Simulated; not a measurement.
The elements of this relaxed trial crystal are hidden behind letters.

```
lattice vectors (Å)
   5.0924   -2.8902    0.0000
   5.0924    2.8902    0.0000
   0.0000    0.0000    5.1546
fractional positions
X 0.3077 0.6923 0.9703
X 0.6923 0.3077 0.4703
Z 0.6595 0.9900 0.9950
Z 0.0100 0.3405 0.9950
Z 0.9900 0.6595 0.4950
Z 0.3405 0.0100 0.4950
Q 0.6683 0.9455 0.3608
Q 0.0545 0.3317 0.3608
Q 0.7089 0.2911 0.9381
Q 0.9455 0.6683 0.8608
Q 0.3317 0.0545 0.8608
Q 0.2911 0.7089 0.4381
```

Level of theory: DFT PBE, scalar-relativistic, plane waves, PAW. Plane waves to 420 eV, a 6×6×6 mesh through Γ for the 12-atom cell and 0.02 eV Gaussian smearing; no spin polarisation.

- Space group: Cmc2_1 (No. 36)
- Conventional cell: a = 10.185 Å, b = 5.780 Å, c = 5.155 Å
- Volume per atom: 12.64 Å³
- Density: 4.05 g/cm³
- Formation energy: −1.386 eV/atom
- Gap on the 6×6×6 mesh of the 12-atom cell: 2.30 eV

Energies are uncorrected and count from the elements' standard states at the same level.

Problem. X is a d-block element of period 5, Z is a p-block element of period 3 and Q is a p-block element of period 2. Which elements are they?

Solution. X = Y, Z = Al, Q = N, so the formula is YAl2N3. Density times volume gives a mean mass of 4.05 × 12.64/1.6605 = 30.8 u per atom, and this set has 30.8 u. Y is surrounded by 4 N at 2.27–2.41 Å, 1 N at 2.74 Å, 8 Al at 3.14–3.34 Å, 2 Y at 3.40 Å, 1 N at 3.47 Å and 2 Al at 3.53 Å; around Al lie 4 N at 1.89–1.95 Å, 4 Y at 3.14–3.34 Å, 6 Al at 3.15–3.27 Å, 1 N at 3.28 Å and 1 Y at 3.53 Å; around N on a site of symmetry 1 lie 3 Al at 1.89–1.90 Å and 1 Y at 2.27 Å; 1 more site not described. Other sets within the hints have nearly the same mass, so mass alone doesn't settle it; this one was computed.

Kohn–Sham gaps at this level usually fall short of measured ones. A later test with randomly moved atoms came back to the same energy, though modes that don't fit the test's cell weren't probed.

Time and hardware: of two of the runs behind this (PBE cell relaxation; inputs of 12 atoms), the shorter needed 41 s of wall time and the longer 3.5 min, on one thread of Arm Neoverse V2. Launch command: `dft run input.yaml --threads 1 --pin off --max-ram 2560MiB --backend cpu --events-out ev --progress --plain --runs-dir out`. The hosts were shared, and the program was a development build.
